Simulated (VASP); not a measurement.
# BaTiO₃: relaxation of the cell

BaTiO₃, Pm-3m (no. 221), 5 atoms in the cell. R2SCAN; PAW potentials Ba_sv, Ti_sv, O (PBE set).

The cell is changed on purpose: volume scaled by 1.03.

What the run is for: cell; Relaxation passes: 3.

## Input

INCAR.step1:
```
SYSTEM = BaTiO3
METAGGA  = R2SCAN         ! meta-GGA
ISMEAR   = 0              ! smearing method
SIGMA    = 0.03           ! smearing width, eV
LWAVE    = .FALSE.        ! write WAVECAR
LCHARG   = .FALSE.        ! write CHGCAR
NSW      = 80             ! ionic steps
PREC     = Accurate       ! precision mode
LASPH    = .TRUE.         ! aspherical terms in the spheres
LREAL    = .FALSE.        ! projectors in reciprocal space
ALGO     = Normal         ! electronic algorithm
EDIFF    = 1E-7           ! SCF threshold, eV
NELM     = 120            ! most SCF steps
GGA_COMPAT= .FALSE.      
IBRION   = 2              ! ionic algorithm
ISIF     = 3              ! what is computed and relaxed
EDIFFG   = -0.002         ! ionic threshold
NELMIN   = 4            
ENCUT    = 840            ! plane-wave cutoff, eV
EFERMI   = MIDGAP       
LMIXTAU  = .TRUE.       
KPAR     = 8            
POTIM    = 0.5            ! step
```

INCAR.step4, as INCAR.step1 but for:
```
- NSW = 80
- IBRION = 2
- ISIF = 3
- EDIFFG = -0.002
- NELMIN = 4
- POTIM = 0.5
+ ISIF = 2
```

KPOINTS:
```
Automatic mesh
0
Gamma
  7 7 7
  0 0 0
```

POSCAR.step1:
```
BaTiO3
1.0
    4.0456659460      0.0000000000      0.0000000000
    0.0000000000      4.0456659460      0.0000000000
    0.0000000000      0.0000000000      4.0456659460
Ba Ti O
1 1 3
Direct
    0.5000000000      0.5000000000      0.5000000000
    0.0000000000      0.0000000000      0.0000000000
    0.0000000000      0.0000000000      0.5000000000
    0.0000000000      0.5000000000      0.0000000000
    0.5000000000      0.0000000000      0.0000000000
```

Commands (each step's output is kept before the next begins):
```
cat potpaw_PBE.64/Ba_sv/POTCAR potpaw_PBE.64/Ti_sv/POTCAR potpaw_PBE.64/O/POTCAR > POTCAR
cp INCAR.step1 INCAR
cp POSCAR.step1 POSCAR
mpirun -np 8 vasp_std > vasp.out
cp CONTCAR POSCAR
mpirun -np 8 vasp_std > vasp.out
cp CONTCAR POSCAR
mpirun -np 8 vasp_std > vasp.out
cp CONTCAR POSCAR
cp INCAR.step4 INCAR
mpirun -np 8 vasp_std > vasp.out
```

## Result

- Volume (A^3): 64.458
- Pressure left (GPa): 0.01
- Ionic steps: 7
- SCF steps in all: 134

Ionic steps (each pass sets up its plane waves anew for its first cell):

| Pass | Step | Energy (eV) | Volume (A^3/atom) | Pressure (GPa) | SCF steps |
|---|---|---|---|---|---|
| 1 | 1 | -74.23415 | 13.2434 | -4.53 | 24 |
| 1 | 2 | -74.23083 | 12.5383 | 5.34 | 14 |
| 1 | 3 | -74.25956 | 12.8943 | -0.01 | 13 |
| 2 | 4 | -74.25879 | 12.8943 | -0.03 | 23 |
| 2 | 5 | -74.25879 | 12.8897 | 0.03 | 9 |
| 2 | 6 | -74.25879 | 12.8915 | 0.02 | 5 |
| 3 | 7 | -74.25879 | 12.8915 | 0.01 | 23 |

The volume after each pass is 12.8943, 12.8915, 12.8915 A^3/atom.

VASP 6.6.1 took 520 s on 8 cores (AMD EPYC 7R43 (Zen 3)), a shared host.
